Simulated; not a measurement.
# Competing defect configurations in rocksalt CaO, charge +1

Calculated with an electronic-structure code (density functional theory, PAW, plane waves); no spin–orbit coupling unless a column names it. Supercell O31Ca31Bi, charge +1, a = 9.535 Å, b = 9.535 Å, c = 9.535 Å, α = 90.00°, β = 90.00°, γ = 90.00°, the single k point (¼, ¼, ¼) without its symmetry partners. All starts hold the same atoms, so total energies compare directly. Each was relaxed with PBEsol in a fixed cell; other functionals are single points on PBEsol atoms.

Starts (places in fractions of the cell):
- start 1: Bi started on a Ca site and an O vacancy, 7.15 Å apart on the ideal sites at (0.500, 0.500, 0.500; 0.250, 0.000, 0.000)
- start 2: Bi started on a Ca site and an O vacancy, 5.33 Å apart on the ideal sites at (0.500, 0.500, 0.500; 0.250, 0.000, 0.500)
- start 3: Bi started on a Ca site and an O vacancy, 4.13 Å apart on the ideal sites at (0.500, 0.500, 0.500; 0.250, 0.250, 0.250)
- start 4: Bi started on a Ca site and an O vacancy, 2.38 Å apart on the ideal sites at (0.500, 0.500, 0.500; 0.250, 0.500, 0.500)

Which start is likely to end lowest, and by about how much?

PBEsol: start 4, by 1.63 eV over the next; r²SCAN: start 4, by 1.82 eV over the next.

```tsv
start	PBEsol energy above the lowest (eV)	r²SCAN energy above the lowest (eV)	moment (μB; PBEsol, r²SCAN)	nearest atoms at the end (Å)
start 1	1.65	1.83	0 (no spin)	O 2.40, O 2.40, O 2.40, O 2.40
start 2	1.67	1.85	0 (no spin)	O 2.38, O 2.39, O 2.39, O 2.40
start 3	1.63	1.82	0 (no spin)	O 2.39, O 2.39, O 2.39, O 2.41
start 4	0.00	0.00	0 (no spin)	O 2.44, O 2.44, O 2.44, O 2.44
```

The functionals agree on the lowest. By r²SCAN the Boltzmann weight of the second against the lowest is about 7e-10 at 1000 K, before site counts and vibrations. By r²SCAN, against the pair started farthest apart (start 1), the nearest (start 4) lies 1.83 eV lower; the far pair isn't yet free of its partner and images.

Nearest atoms count from the first placed atom, else from the first vacant site. Each end is a point of small forces, not tested as a minimum, and a lower structure may exist that no start reached.

Wall times with 63 atoms in the input: r2SCAN single point (4 runs), 5.3 to 8.4 s each; PBEsol relaxation (4 runs), 6 to 7.6 s each. They ran on one NVIDIA GB300 GPU, with 8 threads of Arm Neoverse V2. Launch command: `dft run in.yaml --threads 8 --pin off --max-ram 118750MiB --runs-dir r --events-out ev --progress --plain --backend cuda --devices 0,`. The times give a sense of scale, and aren't a controlled comparison. The hosts were shared, and the program was a development build.
